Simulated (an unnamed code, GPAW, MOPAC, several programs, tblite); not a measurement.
## SiGeFF (chair-type functionalised monolayer) from semi-empirical methods to plane-wave DFT

SiGeFF as a chair-type functionalised monolayer, relaxed with r2SCAN in the unnamed code, was computed with several methods. The sheet's in-plane cell has a = 4.040 Å, b = 4.040 Å (γ = 120.0°), and its outermost atoms lie 4.01 Å apart along the normal. Si is surrounded by 1 F at 1.61 Å and 3 Ge at 2.42 Å; Ge is surrounded by 1 F at 1.74 Å and 3 Si at 2.42 Å; F is surrounded by 1 Si at 1.61 Å; F is surrounded by 1 Ge at 1.74 Å. Note: simulated data, non-magnetic, for a generated structure that need not be the stable one.

```xyz
4
Lattice="4.0396 0.0000 0.0000 -2.0198 3.4984 0.0000 0.0000 0.0000 31.5044" Properties=species:S:1:pos:R:3 pbc="T T F"
Si    0.0000    2.3323   10.3353
Ge    2.0198    1.1661    9.6806
F     0.0000    2.3323   11.9459
F     2.0198    1.1661    7.9383
```
Two periodic directions, a and b.

Gaps and times are for a single point on this cell. Times are rough, from shared hosts (Arm Neoverse V2), and each method has its own mesh and cell size. PM6 (MOPAC): levels, charges or heat of formation failed a check of plausibility, so no values are given. PM6 (MOPAC), PM7 (MOPAC), GFN1-xTB (tblite), GFN2-xTB (tblite) treat a cluster of cells at its zone centre, which samples few k points: where these miss a band edge, the gap comes out too large for that reason alone. Gaps from k meshes are read at a limited set of points (mesh, symmetry points, PBE's band edges), so each method's own least gap may be somewhat smaller. xTB and the PM methods were fitted mostly to molecules, and can miss a solid's gap by electronvolts. Minimal bases can be far off for gaps. GLLB-SC's gap includes the derivative discontinuity. d marks a direct gap, i an indirect one (no mark: not told apart), a dash a value that wasn't computed or didn't pass its checks.

```csv
method,kind,gap (eV),atoms computed,processor time
GFN1-xTB (tblite),tight binding,0.83,36,
GFN2-xTB (tblite),tight binding,1.29,36,
PM7 (MOPAC),semi-empirical,6.37,36,
PM6 (MOPAC),semi-empirical,–,36,
light PBE (260 eV and a coarse mesh),light plane-wave,0.68 d,4,4.3 s
PBE/single zeta (GPAW),small basis,0.26 d,4,
PBE,semilocal,0.68 d,4,19 s
GLLB-SC (GPAW),model potential,1.68,4,
r2SCAN,semilocal,0.91 d,4,52 s
```

Against r2SCAN (0.91 eV) and with closed or daggered gaps left aside, the nearest gap at the points sampled is that of GFN1-xTB (tblite) (-0.08 eV) and the farthest that of PM7 (MOPAC) (+5.46 eV). r2SCAN is only a yardstick of convenience: semilocal gaps usually lie below measured ones, which GLLB-SC and hybrids aim to mend.

Spin-orbit coupling is left out.
